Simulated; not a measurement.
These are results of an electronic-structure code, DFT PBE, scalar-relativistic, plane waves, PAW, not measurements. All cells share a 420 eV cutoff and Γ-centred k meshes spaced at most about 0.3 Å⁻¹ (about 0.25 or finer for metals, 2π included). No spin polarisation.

These are static total energies at zero pressure.

Two relaxed structures of CaTaO6:

A.

```xyz
8
Lattice="3.9886 -2.6528 0.0000 3.9886 2.6528 0.0000 -2.9571 0.0000 5.0686" Properties=species:S:1:pos:R:3 pbc="T T T"
Ca    2.5101   -0.3797    2.5343
Ta    3.9886   -2.5885    0.0000
O     6.1018    0.9480    0.5084
O     2.2100    1.0624    4.5525
O     4.6839    0.7981    3.4082
O     0.3362    0.7981    1.6604
O     2.8101    1.0624    0.5161
O    -1.0817    0.9480    4.5601
```

B.

```xyz
8
Lattice="6.3467 0.0000 0.0000 -3.1734 5.4964 0.0000 0.0000 0.0000 3.9022" Properties=species:S:1:pos:R:3 pbc="T T T"
Ca    0.0000    0.0000    0.0000
Ta    0.0000    3.6643    0.0000
O    -1.4865    4.3469    2.7512
O    -1.3344    4.6103    1.1510
O     1.3344    4.6103    2.7512
O    -0.1521    2.0356    1.1510
O     1.4865    4.3469    1.1510
O     0.1521    2.0356    2.7512
```

Question: Which is lower in energy, and by how much?

Answer: A is lower, by 189 meV/atom. A has space group C2 (No. 5), 13.4 Å³/atom and no gap on its mesh; B has space group P312 (No. 149), 17.0 Å³/atom and no gap. Counting O atoms around Ca and Ta (those within 1.25 times the shortest such distance or 1.15 times the sum of covalent radii; a plus sign parts nearer from farther groups), A has Ca 8, Ta 2+4 and B has Ca 6, Ta 6. A holds O–O pairs (shortest 1.39 Å, as in peroxide); in B the shortest O–O distance is 1.63 Å, near bonding range too. The denser one is the lower, and pressure would at first widen the difference. Origin: A, invented, then shaken at random and relaxed again; B, invented.

These runs have no spin–orbit coupling, which can matter for Ta. In C2, P312 an odd number of electrons in the primitive cell allows no gap without spin; a larger cell or a magnetic state could open one. A magnetic state wasn't ruled out in cells without spin, among them C2, P312. Cells relaxed within their symmetry can be saddle points.
